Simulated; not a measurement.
input.yaml

```yaml
crystal:
  lattice:
    - [3.3748186882, 0.0, 0.0]
    - [0.0, 3.3748186882, 0.0]
    - [0.0, 0.0, 3.3748186882]
  atoms:
    - { symbol: Yb, position: [0.0, 0.0, 0.0] }
hamiltonian:
  xc: pbesol
  pseudopotentials:
    kind: paw
    paw:
      Yb: "pseudopotentials/Yb.paw"
basis:
  ecutwfc: 420
  fft_grid_basis: typed
kpoints:
  mp_grid: { grid: [11, 11, 11], shift: [0, 0, 0] }
magnetization:
  spin_polarized: false
scf:
  occupations: { method: fermi_dirac, width: 0.1 }
  lower_state_search: "off"
output:
  stress: true
```

and its output:

```
Warning: the record states the generating functional pbe (its physics header spells it `PBE`), which answers neither for hamiltonian.xc's functional nor for the pbesol family's — results may be inconsistent (PPs are generated against a specific XC)
Engine: dft, x86_64-unknown-linux-gnu
Pseudopotentials: kind: paw
Pseudopotential: Yb, paw, valence charge 24, recommended cutoff 420 eV (normal) 
Functional definition: PBEsol
  exchange = pbesol_x
  correlation = pbesol_c
Crystal: 1 atoms, lattice volume = 38.437 Å³
Basis set: ecut = 420 eV, 739 PW (Γ)
Bands: 16, of which v1, the nominal top of the filled ones, is band 12 counted from 1 (11 counted from 0)
Symmetry: 48 space group operations
Space group: Pm-3m (ITA 221), of the structure as read, at distance tolerance 3.4e-5 Å
k-points: 56 of 1331
Non-local potential: Yb, projectors of the file, l = 0: 3, l = 1: 2, l = 2: 2, l = 3: 3
PAW form: soft (Blöchl's): semilocal exchange-correlation on the pseudo side does not see the compensation charge
PAW frozen core: Yb, regenerated for the run's functional, and the local potential with it (the file was generated under x = pbe(κ = 0.804, μ = 0.2195149727645171), c = pbe(β = 0.06672455060314922))
PAW one-centre angular grid: Yb, 590 points (default); XC on 64 Gauss nodes
Initial density: superposition of atomic densities (neutral atoms: chi_scale 0, normalization atom), corrected by the library's trained network
Initial wavefunctions: pseudopotential atomic-orbital guess
Functional: x = pbesol(κ = 0.804, μ = 0.12345679012345678), c = pbesol(β = 0.046)
SCF iter   1: F=—  HF=-13676.007054 eV  |F-HF|=—  |Δ(HF+E_count)|=         —  Δρ=8.99e-3  dr2=2.93e-2  ethr=1.77e-3  ⟨swp⟩=5.5  Hψ=4394  notcnv=0
SCF iter   2: F=—  HF=-13676.000385 eV  |F-HF|=—  |Δ(HF+E_count)|=   6.67e-3  Δρ=5.21e-3  dr2=1.09e-2  ethr=1.22e-4  ⟨swp⟩=2.0  Hψ=1911  notcnv=0
SCF iter   3: F=—  HF=-13675.999138 eV  |F-HF|=—  |Δ(HF+E_count)|=   1.25e-3  Δρ=3.26e-3  dr2=4.09e-3  ethr=4.52e-5  ⟨swp⟩=1.1  Hψ=907  notcnv=0
SCF iter   4: F=—  HF=-13675.998697 eV  |F-HF|=—  |Δ(HF+E_count)|=   4.41e-4  Δρ=2.62e-4  dr2=2.68e-5  ethr=1.70e-5  ⟨swp⟩=1.3  Hψ=936  notcnv=0
SCF iter   5: F=—  HF=-13675.998689 eV  |F-HF|=—  |Δ(HF+E_count)|=   7.17e-6  Δρ=9.77e-5  dr2=3.49e-6  ethr=1.12e-7  ⟨swp⟩=2.1  Hψ=1624  notcnv=0
SCF iter   6: F=—  HF=-13675.998688 eV  |F-HF|=—  |Δ(HF+E_count)|=   9.36e-7  Δρ=4.07e-5  dr2=6.14e-7  ethr=1.46e-8  ⟨swp⟩=2.0  Hψ=1438  notcnv=0
SCF iter   7: F=-13675.998688 eV  HF=-13675.998688 eV  |F-HF|=3.09e-8  |Δ(HF+E_count)|=   6.01e-8  Δρ=1.14e-5  dr2=4.91e-8  ethr=4.17e-10  ⟨swp⟩=4.6  Hψ=4152  notcnv=0
SCF 1 converged in 7 iterations: F = -13675.998688 eV  dr2 = 4.91e-8
SCF converged after 7 iterations
Free energy (F): -13675.998688 eV
Harris-Foulkes:  -13675.998688 eV  (|F-HF|=3.09e-8)
Internal energy: -13675.911772 eV  (E = F + TS)
E sigma→0 (E₀):  -13675.955230 eV
Entropy (-TS):   -0.086917 eV (-86.917 meV/atom)
Fermi energy:    9.533032 eV
--- Per-component energies (eV) ---
  E_band       = -30.435297
  E_kinetic    = 353.288835
  E_local      = -6551.901890  (includes V_loc(G=0)·N_el)
  E_nonlocal   = 557.139232
  E_hartree    = 2849.835579
  E_xc         = -160.778668
  E_vxc        = -201.063906  (∫ρ·V_xc dr)
  E_paw        = -7238.051444  (= ΣΔE_a)
  E_vpaw       = 112.454777  (= ΣTr[D̂ρ^β])
  E_aug_tail   = 0.000002  (compensation charges beyond the density's cutoff)
  E_ewald      = -3486.572613
  E_core_change = 1.129194  (= ΣΔE_core)
  E_smearing   = -0.086917  (= −TS)
  E_closure    = -0.000000  (closes the sum)
  Σ components = -13675.998688   (vs F -13675.998688, Δ=0.00e0)
--- Stress (GPa, compression-positive) ---
       -1.188281       0.000000       0.000000
        0.000000      -1.188281       0.000000
        0.000000       0.000000      -1.188281
  P = ⅓ Tr σ = -1.1883 GPa (-11.883 kbar)
```

Command:

```sh
dft run input.yaml --threads 2 --pin off --max-ram 5120MiB --backend cpu --events-out ev --progress --plain --runs-dir out
```

On 2 threads of Intel(R) Xeon(R) Platinum 8488C (Sapphire Rapids) (shared host) this took about 1.3 s of wall time and 2.1 s of CPU time.
